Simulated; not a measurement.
Steps from a short run of molecular dynamics on a 2×2×1 supercell (16 atoms) of BP (wurtzite), relaxed with r2SCAN; forces from PBEsol in a PAW code, 3×3×4 mesh, Fermi-Dirac smearing of 0.039 eV, a Langevin thermostat at fixed volume, set at 450 K. Computed, non-magnetic; the trajectory is short and the cell small, so nothing here is a converged average. The structure comes from a prototype and may be hypothetical.

Cell vectors in Å:
```
 6.3816  0.0000  0.0000
-3.1908  5.5267  0.0000
 0.0000  0.0000  5.2954
```

Problem. At 36 fs the positions in Å are
```
B    0.040   1.790   0.002
B    1.615   0.908   2.721
P    0.029   1.847   1.988
P    1.565   0.981   4.665
B   -1.667   4.653  -0.125
B    0.010   3.730   2.582
P   -1.551   4.571   1.901
P   -0.075   3.683   4.557
B    3.132   1.859  -0.023
B    4.804   0.914   2.677
P    3.204   1.784   1.990
P    4.748   0.975   4.745
B    1.542   4.633   0.020
B    3.208   3.676   2.662
P    1.652   4.658   2.032
P    3.069   3.716   4.536
```
What are the forces, and how far does the free energy (smearing included) lie above that of step 0, with the atoms on their sites?

Solution. 53.7 meV an atom; forces in eV/Å:
```
B   -1.817   1.795   0.638
B   -0.235  -0.164  -1.327
P    0.195   0.056   0.177
P    0.837  -1.519  -1.181
B   -0.006  -0.871   1.109
B    0.708  -0.754   0.376
P   -1.258   0.903   0.524
P    0.555   0.226   0.821
B    0.470   0.848   0.933
B    0.255   0.854   0.555
P   -0.462   1.111   0.119
P    0.395  -0.922  -1.923
B   -0.534   0.028  -0.145
B    0.229  -0.378  -1.576
P   -0.522  -1.213  -1.110
P    1.188   0.000   2.009
```

Cost: the PBEsol dynamics run behind this (16 atoms in its input) took 3.2 min of wall time on 4 threads of Arm Neoverse N1. Launch command: `dft run input.yaml --threads 4 --pin off --max-ram 3686MiB --backend cpu --events-out ev --progress --plain --runs-dir out`. The host was shared, so the time is rough. The program was a development build.
